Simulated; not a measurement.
## Two states of NiAgS$_{2}$

```yaml
crystal:
  lattice:
    - [-0.04696, 5.67732, -0.02113]
    - [5.75702, -0.04696, 0.00469]
    - [2.85076, 2.83440, -5.14810]
  atoms:
    - { symbol: Ag, position: [0.99492, 0.98857, 0.00603] }
    - { symbol: Ag, position: [0.74006, 0.25934, 0.50034] }
    - { symbol: S, position: [0.36560, 0.42207, 0.74185] }
    - { symbol: S, position: [0.58699, 0.12135, 0.26476] }
    - { symbol: S, position: [0.85298, 0.80154, 0.77147] }
    - { symbol: S, position: [0.13584, 0.61662, 0.25366] }
    - { symbol: Ni, position: [0.51121, 0.49466, 0.00103] }
    - { symbol: Ni, position: [0.22326, 0.74914, 0.50373] }
```

Method: r2SCAN; PAW, plane waves to 500 eV, 4×4×4 (shifted by 0.5, 0, 0.5 steps) mesh, fermi-dirac occupations (width 0.1 eV), atoms fixed.

State A: Ni7 up, Ni8 up (collinear spin). State B: Ni7 down, Ni8 up (collinear spin).

Q: Which state is lower, and how do they differ?

A: State B is lower by 31.2 meV an atom at zero smearing; in free energy at this smearing B lies -25.5 meV an atom from A.

```tsv
state	free energy (meV/atom)	largest moment in a small sphere (μB)	net moment (μB/cell)	gap on mesh (eV)	pressure (GPa)	largest force (eV/Å)
A	25.5	1.15	3.33	metal	-4.4	1.83
B	0.0	1.23	0.02	0.11	-4.2	1.87
```

Origin: a cell with some sites substituted, so it need not be a known compound. Caveats: semilocal functionals often miss the gap of such magnets; the k mesh is coarse if the cell is a metal; atoms or cell far from equilibrium; the gap is not wide against the smearing.

Of two timed runs behind this (inputs of 8 atoms), the shorter took 2.1 min of wall time and the longer 2.3 min, on one thread (processor not recorded). The program was a development build.
